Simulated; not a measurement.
Cu Kα1 powder pattern (kinematic, no thermal factors).
2θ (°) (relative intensity): 14.24 (2, 1 0 0), 20.18 (2, 1 1 0), 24.79 (100, 1 1 1), 28.70 (10, 2 0 0), 32.17 (1, 2 1 0), 41.03 (71, 2 2 0), 48.53 (48, 3 1 1), 50.84 (3, 2 2 2), 59.42 (12, 4 0 0), 65.38 (19, 3 3 1), 67.31 (3, 4 2 0), 74.75 (23, 4 2 2), 80.16 (14, 5 1 1), 89.01 (8, 4 4 0)

The pattern is computed from a structure relaxed with DFT PBE, scalar-relativistic, plane waves, PAW. No spin polarisation. Its elements are Al, Ga, Sb.

Give the structure.

AlGa3Sb4.
Space group P-43m (No. 215). a = 6.216 Å, b = 6.216 Å, c = 6.216 Å, α = 90.00°, β = 90.00°, γ = 90.00°
```
atom  site  symmetry       x       y       z
  Al    1b      -43m  0.5000  0.5000  0.5000
  Ga    3d     -42.m  0.5000  0.0000  0.0000
  Sb    4e       .3m  0.7501  0.7501  0.2499
```

A pattern alone doesn't exclude other cells with like lines; this is the one computed.

It was reached by relaxing an invented guess, and it needn't be the stable form of this composition.

Wall time of the runs with 8 atoms in the input, where recorded: PBE cell relaxation, 64 s; PBE single point, 2.4 min. They ran on one thread of Intel Xeon 6975P-C (Granite Rapids). This isn't a like-for-like benchmark. The hosts were shared, so the times are rough. The program was a development build.
